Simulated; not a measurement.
A crystal relaxed with r2SCAN has space group P3m1 (No. 156) and a = 3.430 Å, c = 11.209 Å.

```tsv
atom	site	x	y	z
Al	1b	0.3333	0.6667	0.0028
Xx	1b	0.3333	0.6667	0.4995
Xx	1c	0.6667	0.3333	0.2379
Xx	1c	0.6667	0.3333	0.7616
N	1b	0.3333	0.6667	0.1691
N	1b	0.3333	0.6667	0.6918
N	1c	0.6667	0.3333	0.4302
N	1c	0.6667	0.3333	0.9570
```

With r2SCAN the gap is 0.59 eV and direct, at Γ. The HSE06 gap is direct at Γ: 1.26 eV. With PBE the gap is 0.28 eV and direct, at Γ. Meshes: r2SCAN 12×12×2, HSE06 6×6×2, PBE 12×12×2.

**Question.** Which element is Xx?
A. Ga
B. Tl
C. B
D. In

**Answer.** D. Xx is In: AlIn3N4 as one 8-atom ordering (P3m1) on the wurtzite lattice. Al is surrounded by 4 N at 1.86–2.05 Å; In is surrounded by 4 N at 2.13–2.16 Å; In is surrounded by 4 N at 2.12–2.16 Å; In is surrounded by 4 N at 2.13–2.19 Å; N is surrounded by 1 Al at 1.86 Å and 3 In at 2.12 Å; N is surrounded by 4 In at 2.13–2.16 Å; N is surrounded by 3 Al at 2.05 Å and 1 In at 2.19 Å.

No spin polarisation. The prototype was imposed, so other structures may be more stable.

Spin-orbit coupling is left out, which matters wherever the heavy atoms make up the band edges.

The meshes of the hybrids are coarse, so their gaps aren't converged to the digits shown.

Time and hardware: 6 timed runs behind this (inputs of 8 atoms) needed 12 s to 1.7 min of wall time each (median 49 s), on 2 threads of AMD EPYC 7R13 (Zen 3), plus one NVIDIA H100 GPU for 2 of the runs. The hosts were shared with other jobs. The program was a development build.
